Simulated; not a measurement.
## Cd5Te2Se3: balancing the decomposition

Method: DFT PBE, scalar-relativistic, plane waves, PAW. All cells share a 420 eV cutoff and Γ-centred k meshes spaced at most about 0.3 Å⁻¹ (about 0.25 or finer for metals, 2π included). No spin polarisation.

Energies over the elements count from the elements' standard structures at the same level, with no fitted energy shifts.

Temperature and zero-point effects are left out. The k mesh leaves some 4 meV/atom of noise in the energy of each metallic cell. Spin–orbit coupling, which can matter for Te, is left out. The reference forms of Se and Te are held partly by dispersion forces, which this level lacks.

A trial structure of Cd5Te2Se3 (reached from: Te and Se ordered on zinc blende sites; relaxed: space group R3m (No. 160), a = 4.502 Å, c = 55.129 Å) has a formation energy of -0.550 eV/atom. At its composition the lowest mixture among the elements and 10 reference phases computed alike (others may be missing) consists of these:

```csv
phase,source,ΔE_f (eV/atom)
CdSe (F-43m),Materials Project,-0.633
CdTe (F-43m),COD,-0.464
```

Question: Write the balanced decomposition and find its energy per atom, per formula unit and per mole of formula units.

Answer: Balancing Cd, Te and Se gives Cd5Te2Se3 → 3 CdSe + 2 CdTe. The left side holds 10 atoms, and the products take 6/10 (CdSe) and 4/10 (CdTe) of them. The mixture therefore lies at 6/10 × (-0.633) + 4/10 × (-0.464) = -0.565 eV/atom. The reaction energy is -0.565 − (-0.550) = -0.015 eV/atom. Times 10 atoms that is -0.150 eV per Cd5Te2Se3, and times 96.485 it is -14 kJ per mole of Cd5Te2Se3. Decomposition is downhill, so the trial structure is unstable against this mixture. A margin this small is within the errors of the functional.
